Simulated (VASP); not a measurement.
# Ca, equation of state: which settings are enough?

Ca, Fm-3m (no. 225), 1 atom in the cell. AM05; PAW potentials Ca_pv (PBE set). VASP 6.6.1.

Wanted: equilibrium volume within 0.5 %; bulk modulus within 2.5 %.

What the run is for: choice of potentials; Volumes (times the given one): 0.91, 0.94, 0.97, 1, 1.03, 1.06, 1.09.

## Potentials and cutoff

| Potentials and cutoff | Equilibrium volume (Å³/atom) | Bulk modulus (GPa) | Time (s) |
|---|---|---|---|
| Ca_sv_GW, ENCUT 450 | 41.31 | 18.33 | 150 |
| Ca_sv, ENCUT 450 | 41.48 | 18.21 | 102 |
| Ca_pv, ENCUT 450 | 41.37 | 18.44 | 84 |

## Question

For each series: keep the first row unless others stay within the tolerance and take at least 30 % less time, and then take the fastest.

## Answer

- Potentials and cutoff: Ca_pv, ENCUT 450

## All choices together

| Input | Equilibrium volume (Å³/atom) | Bulk modulus (GPa) | Time (s) |
|---|---|---|---|
| chosen settings | 41.37 | 18.44 | 84 |
| reference settings throughout | 41.31 | 18.33 | 150 |

The tolerance is met.

## The input

INCAR:
```
SYSTEM = Ca
GGA = AM
ISMEAR = 1
SIGMA = 0.1
LWAVE = .False.
LCHARG = .False.
ISIF = 2
NSW = 0
ENCUT = 450
PREC = Accurate
LASPH = .True.
LREAL = .False.
ALGO = Normal
EDIFF = 1E-7
NELM = 120
GGA_COMPAT = .False.
```

KPOINTS:
```
k-points
0
Gamma
  10 10 10
```

POSCAR.step1:
```
Ca
1.0
    0.0000000000      2.7077254011      2.7077254011
    2.7077254011      0.0000000000      2.7077254011
    2.7077254011      2.7077254011      0.0000000000
Ca
1
Direct
    0.0000000000      0.0000000000      0.0000000000
```

POSCAR.step2:
```
Ca
1.0
    0.0000000000      2.7371595050      2.7371595050
    2.7371595050      0.0000000000      2.7371595050
    2.7371595050      2.7371595050      0.0000000000
Ca
1
Direct
    0.0000000000      0.0000000000      0.0000000000
```

POSCAR.step3:
```
Ca
1.0
    0.0000000000      2.7659738278      2.7659738278
    2.7659738278      0.0000000000      2.7659738278
    2.7659738278      2.7659738278      0.0000000000
Ca
1
Direct
    0.0000000000      0.0000000000      0.0000000000
```

POSCAR.step4:
```
Ca
1.0
    0.0000000000      2.7942000000      2.7942000000
    2.7942000000      0.0000000000      2.7942000000
    2.7942000000      2.7942000000      0.0000000000
Ca
1
Direct
    0.0000000000      0.0000000000      0.0000000000
```

POSCAR.step5:
```
Ca
1.0
    0.0000000000      2.8218671459      2.8218671459
    2.8218671459      0.0000000000      2.8218671459
    2.8218671459      2.8218671459      0.0000000000
Ca
1
Direct
    0.0000000000      0.0000000000      0.0000000000
```

POSCAR.step6:
```
Ca
1.0
    0.0000000000      2.8490021484      2.8490021484
    2.8490021484      0.0000000000      2.8490021484
    2.8490021484      2.8490021484      0.0000000000
Ca
1
Direct
    0.0000000000      0.0000000000      0.0000000000
```

POSCAR.step7:
```
Ca
1.0
    0.0000000000      2.8756298801      2.8756298801
    2.8756298801      0.0000000000      2.8756298801
    2.8756298801      2.8756298801      0.0000000000
Ca
1
Direct
    0.0000000000      0.0000000000      0.0000000000
```

Commands (each step's output is kept before the next begins):
```
cat potpaw_PBE.64/Ca_pv/POTCAR > POTCAR
cp POSCAR.step1 POSCAR
mpirun -np 1 vasp_std > vasp.out
cp POSCAR.step2 POSCAR
mpirun -np 1 vasp_std > vasp.out
cp POSCAR.step3 POSCAR
mpirun -np 1 vasp_std > vasp.out
cp POSCAR.step4 POSCAR
mpirun -np 1 vasp_std > vasp.out
cp POSCAR.step5 POSCAR
mpirun -np 1 vasp_std > vasp.out
cp POSCAR.step6 POSCAR
mpirun -np 1 vasp_std > vasp.out
cp POSCAR.step7 POSCAR
mpirun -np 1 vasp_std > vasp.out
```

Limits: Total energies under different potentials can't be compared; the cell and the gap can.

The chosen input took VASP 6.6.1 84 s on 1 core (Intel Xeon Platinum 8259CL @ 2.50GHz (Skylake/Cascade Lake)), a shared host.
